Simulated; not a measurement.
**HfTe$_{2}$: levels along high-symmetry lines**

```
Hf Te
1.0
     3.98069    0.00000    0.00000
    -1.99035    3.44738    0.00000
     0.00000    0.00000    7.17805
Hf Te
1 2
Direct
  0.00000 0.00000 0.00000
  0.33333 0.66667 0.24647
  0.66667 0.33333 0.75353
```

Atom numbers follow the list: Hf1, Te2, Te3.

The cell was built from the CdI2 type and relaxed in the same program, and has space group P-3m1; it needn't be a known or the stable phase.

No spin–orbit coupling, which matters for the heavy atoms here.

Computed with an electronic-structure code, DFT, PBE, all-electron LAPW, scalar-relativistic.

Numerical set-up: a Γ-centred 10×10×6 k mesh, Fermi–Dirac smearing of 0.03 eV, basis error target 1 meV/atom, no spin polarisation.

Points in fractions of the reciprocal vectors of this cell: Γ (0, 0, 0), M (0.5, 0, 0), K (0.333, 0.333, 0), A (0, 0, 0.5), L (0.5, 0, 0.5), H (0.333, 0.333, 0.5). The path joins them by straight lines in the order Γ–M–K–Γ–A–L–H–A–L; legs that retrace an earlier one aren't tabulated. Energies are in eV from the Fermi level.

**Question.** Metal or insulator at this level of theory?

**Answer.** No gap opens: metallic or semimetallic.

**Question.** Tabulate bands 40 to 45, counted from the lowest band of the run, along the path.

**Answer.** 
| k (1/Å) | point | band 40 | band 41 | band 42 | band 43 | band 44 | band 45 |
| --- | --- | --- | --- | --- | --- | --- | --- |
| 0.00 | Γ | -0.35 | 0.37 | 0.37 | 0.83 | 0.93 | 0.93 |
| 0.23 |  | -1.00 | -0.31 | -0.26 | 0.75 | 1.41 | 1.53 |
| 0.46 |  | -1.97 | -0.87 | -0.81 | 0.43 | 1.88 | 2.01 |
| 0.68 |  | -2.05 | -1.68 | -1.12 | 0.19 | 2.27 | 2.42 |
| 0.91 | M | -2.27 | -2.13 | -1.17 | 0.11 | 2.41 | 2.44 |
| 1.04 |  | -2.38 | -2.06 | -1.68 | 0.53 | 2.38 | 2.40 |
| 1.17 |  | -2.49 | -2.36 | -2.05 | 1.11 | 2.27 | 2.37 |
| 1.31 |  | -2.47 | -2.32 | -2.16 | 1.44 | 2.19 | 2.38 |
| 1.44 | K | -2.32 | -2.32 | -2.31 | 1.49 | 2.30 | 2.30 |
| 1.70 |  | -2.76 | -2.34 | -1.71 | 1.40 | 2.01 | 2.40 |
| 1.96 |  | -2.12 | -1.68 | -0.88 | 0.92 | 1.73 | 2.31 |
| 2.23 |  | -1.21 | -0.57 | -0.28 | 0.84 | 1.45 | 1.60 |
| 2.49 | Γ | -0.35 | 0.37 | 0.37 | 0.83 | 0.93 | 0.93 |
| 2.60 |  | -0.68 | 0.35 | 0.35 | 0.93 | 0.93 | 0.98 |
| 2.71 |  | -1.30 | 0.31 | 0.31 | 0.93 | 0.93 | 1.17 |
| 2.82 |  | -1.90 | 0.28 | 0.28 | 0.93 | 0.93 | 1.28 |
| 2.93 | A | -2.03 | 0.26 | 0.26 | 0.92 | 0.92 | 1.31 |
| 3.16 |  | -1.50 | -1.04 | -0.32 | 0.88 | 1.53 | 2.00 |
| 3.38 |  | -1.99 | -1.37 | -0.84 | 0.44 | 2.08 | 2.36 |
| 3.61 |  | -2.14 | -1.53 | -0.97 | 0.06 | 2.32 | 2.46 |
| 3.84 | L | -2.24 | -1.39 | -0.97 | -0.08 | 2.40 | 2.45 |
| 3.97 |  | -2.31 | -1.46 | -1.45 | 0.27 | 2.38 | 2.43 |
| 4.10 |  | -2.48 | -2.06 | -1.64 | 0.75 | 2.28 | 2.30 |
| 4.23 |  | -2.62 | -2.11 | -1.88 | 1.21 | 1.99 | 2.09 |
| 4.36 | H | -2.68 | -2.03 | -2.03 | 1.56 | 1.84 | 1.84 |
| 4.63 |  | -2.44 | -2.16 | -1.79 | 1.36 | 1.48 | 2.43 |
| 4.89 |  | -2.02 | -1.73 | -1.29 | 1.15 | 1.41 | 2.62 |
| 5.15 |  | -1.44 | -1.21 | -0.57 | 1.05 | 1.43 | 2.16 |
| 5.42 | A | -2.03 | 0.26 | 0.26 | 0.92 | 0.92 | 1.31 |

Cost: the run behind this (3 atoms in its input) took 91 s of wall time on one thread (processor not recorded). The program was a development build.
